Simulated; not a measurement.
The system is CsTi.

```
CELL_PARAMETERS angstrom
0.00000 3.15438 3.15438
3.15438 0.00000 3.15438
3.15438 3.15438 0.00000
ATOMIC_POSITIONS crystal
Cs 0.50000 0.50000 0.50000
Ti 0.00000 0.00000 0.00000
```

The cell was built by a generator and needn't be a form met in nature.

| Property | Result |
| --- | --- |
| Program | unnamed code |
| Task | single point |
| Functional | PBE |
| Potentials or basis | all-electron LAPW, scalar-relativistic |
| Cutoff | 171 eV (chosen from the basis error) |
| Basis error allowed | 0.001 eV/atom |
| k mesh | 7 × 7 × 7 |
| Occupations | fermi-dirac, width 0.05 eV |
| Spin | no spin polarisation |

On this cell: pressure 3.2 GPa; largest force zero by symmetry; band gap on the k mesh none (metal or under the smearing width).

The same run follows on a disturbed copy (atoms moved at random, drawn with an rms of 0.05 Å):

```
Cs Ti
1.0
     0.00000    3.15438    3.15438
     3.15438    0.00000    3.15438
     3.15438    3.15438    0.00000
Cs Ti
1 1
Direct
  0.49793 0.50574 0.50290
  0.00756 0.99487 0.99218
```

Q: What does the disturbed cell give?

A: The energy (extrapolated to zero smearing) moves by -0.8 meV/atom; pressure 3.2 GPa; largest force 0.050 eV/Å; band gap on the k mesh none (metal or under the smearing width).

Forces on the atoms (eV/Å):
```
Cs   0.050  0.002  0.003
Ti  -0.050 -0.002 -0.003
```

Stress tensor (GPa, compression positive):
```
3.22 0.00 0.00
0.00 3.12 0.00
0.00 0.00 3.12
```

Time and hardware: of two timed runs behind this (PBE single point; inputs of 2 atoms), the shorter took 5.5 s of wall time and the longer 67 s, on one thread of Arm Neoverse V2. Launch command: `dft run input.yaml --threads 1 --pin off --max-ram 3072MiB --backend cpu --events-out ev --progress --plain --runs-dir out`. The hosts were shared, and the program was a development build.
